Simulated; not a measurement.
## Structures of TiI: which is lowest?

Plane-wave DFT with scalar-relativistic PAW potentials, cutoff 420 eV, Γ-centred meshes chosen by cell and gap, Gaussian smearing with energies taken to zero width. Every cell was relaxed (cell and atoms) in a run of its own, within the symmetry of its start. Functional: PBE.

Relaxed structures (starts from databases or built by putting these elements on another compound's sites):
A. P6_3/mmc, 4 atoms in the computed cell, a = 4.676 Å, c = 5.069 Å; sites (symmetry × multiplicity) Ti -3m. × 2, I -6m2 × 2; start: built
B. Pmma, 4 atoms in the computed cell, a = 4.564 Å, b = 3.543 Å, c = 6.293 Å; sites (symmetry × multiplicity) Ti mm2 × 2, I mm2 × 2; start: built

Question: Rank them by energy. Could pressure change the order?

Answer:
```tsv
structure	group	E − E(lowest) (meV/atom)	V (Å³/atom)	gap on mesh (eV)
A	P6_3/mmc	0.0	23.99	0.00
B	Pmma	49	25.44	0.00
```

A is lowest, 49 meV/atom under B. The lowest is also the densest of these, so pressure wouldn't bring one of the others in at first order. Other structures may lie lower than all of these, and vibrations aren't counted.

Spin-orbit coupling is left out, which matters for the bands of heavy elements.

Of two timed runs behind this (PBE cell relaxation; inputs of 4 atoms), the shorter took 1.7 min of wall time and the longer 9.9 min, on one thread of Arm Neoverse V1 or Arm Neoverse V2. Launch command: `dft run input.yaml --threads 1 --pin off --max-ram 2560MiB --backend cpu --events-out ev --progress --plain --runs-dir out`. The hosts were shared, and the program was a development build.
